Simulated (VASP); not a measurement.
# VASP inputs for Li₂S (antifluorite)

INCAR

```
IBRION = -1
PREC = Accurate
LASPH = .TRUE.
NELM = 120
NSW = 0
LCHARG = .FALSE.
LREAL = .FALSE.
GGA = PE
ENCUT = 520
LWAVE = .FALSE.
EDIFF = 1E-7
ISIF = 2
ISMEAR = -1
SIGMA = 0.02
NBANDS = 13
```

KPOINTS

```
KPOINTS created by Atomic Simulation Environment
0
Gamma
8 8 8
0 0 0
```

KPOINTS_OPT

```
special points
6
Reciprocal
0.0000000000 0.0000000000 0.0000000000 1
0.5000000000 0.0000000000 0.5000000000 1
0.5000000000 0.2500000000 0.7500000000 1
0.3750000000 0.3750000000 0.7500000000 1
0.5000000000 0.5000000000 0.5000000000 1
0.6250000000 0.2500000000 0.6250000000 1
```

POSCAR

```
S  Li
 1.0000000000000000
    -0.0000000000000000    2.8452942294682249    2.8452942294682249
     2.8452942294682249    0.0000000000000000    2.8452942294682249
     2.8452942294682249    2.8452942294682249   -0.0000000000000000
 S   Li
   1   2
Cartesian
 -0.0000000000000000  0.0000000000000000  0.0000000000000000
  1.4226471147341122  1.4226471147341122  1.4226471147341122
  4.2679413442023364  4.2679413442023364  4.2679413442023364
```

VASP ran with the recommended PBE PAW datasets (12 valence electrons in the cell).

Estimate the main results of this run.

gap between bands v and c 3.39 eV; least direct gap 4.30 eV; pressure 0.2 GPa.

Band v is the last that the valence electrons fill when counted band by band, and c is the next. Levels in eV from the top of v:

| point | v−1 | v | c | c+1 |
| --- | --- | --- | --- | --- |
| Γ | 0.00 | 0.00 | 4.30 | 6.23 |
| X | -1.43 | -1.43 | 3.39 | 7.11 |
| W | -1.83 | -1.77 | 5.48 | 7.30 |
| K | -1.97 | -1.15 | 4.59 | 8.06 |
| L | -0.51 | -0.51 | 6.13 | 6.58 |

Timing: the PBE single point behind this (3 atoms in its input) needed 27 s (wall time) on one MPI rank of Intel Xeon Platinum 8488C. Command: `mpirun -np 1 vasp_std`. The host was shared with other jobs.
